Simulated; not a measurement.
All numbers below come from DFT PBE, scalar-relativistic, plane waves, PAW. All cells share a 420 eV cutoff and Γ-centred k meshes spaced at most about 0.3 Å⁻¹ (about 0.25 or finer for metals, 2π included). Cells run with spin keep no moment; the others have no spin polarisation.

All energies are static (0 K, no zero-point motion).

Question: Order these relaxed structures of B₂N₃O by energy, lowest first, with the energy over the lowest of them.
1.

```
CELL_PARAMETERS angstrom
2.08010 1.20094 4.54894
-2.08010 1.20094 4.54894
0.00000 -2.40189 4.54894
ATOMIC_POSITIONS crystal
B 0.40064 0.40064 0.40064
B 0.59936 0.59936 0.59936
N 0.00000 0.50000 0.50000
N 0.50000 0.50000 0.00000
N 0.50000 0.00000 0.50000
O 0.50000 0.50000 0.50000
```

2.

```
CELL_PARAMETERS angstrom
2.62970 0.00000 0.00000
0.00000 2.62970 0.00000
0.00000 0.00000 10.51617
ATOMIC_POSITIONS crystal
B 0.00000 0.00000 0.30257
B 0.00000 0.00000 0.69743
N 0.00000 0.50000 0.69123
N 0.50000 0.00000 0.30877
N 0.00000 0.00000 0.00000
O 0.50000 0.50000 0.00000
```

Answer: 1 (0 meV/atom), 2 (589 meV/atom). Forms: cell 1 R-3m; cell 2 P-4m2. Counting B or N atoms around O (for each partner element, those within 1.25 times its shortest distance or 1.15 times the sum of covalent radii, where it is the nearest in units of that sum or under 1.3; the shortest distance is added where it is long for a bond): cell 1 has O 2; cell 2 has O 4 from 1.9 Å. Both come from invented guesses. Even the lowest of the cells shown lies +0.14 eV/atom against the elements.

Weakly bound directions are ill-defined at this level, which has no dispersion term (P-4m2), and this can change margins and order among such cells. In R-3m an odd number of electrons in the primitive cell allows no gap without spin; a larger cell or a magnetic state could open one. A magnetic state wasn't ruled out in cells without spin, among them R-3m. Cells relaxed within their symmetry can be saddle points. Some types were kept out of the candidates beforehand, so the set may lack a known form.
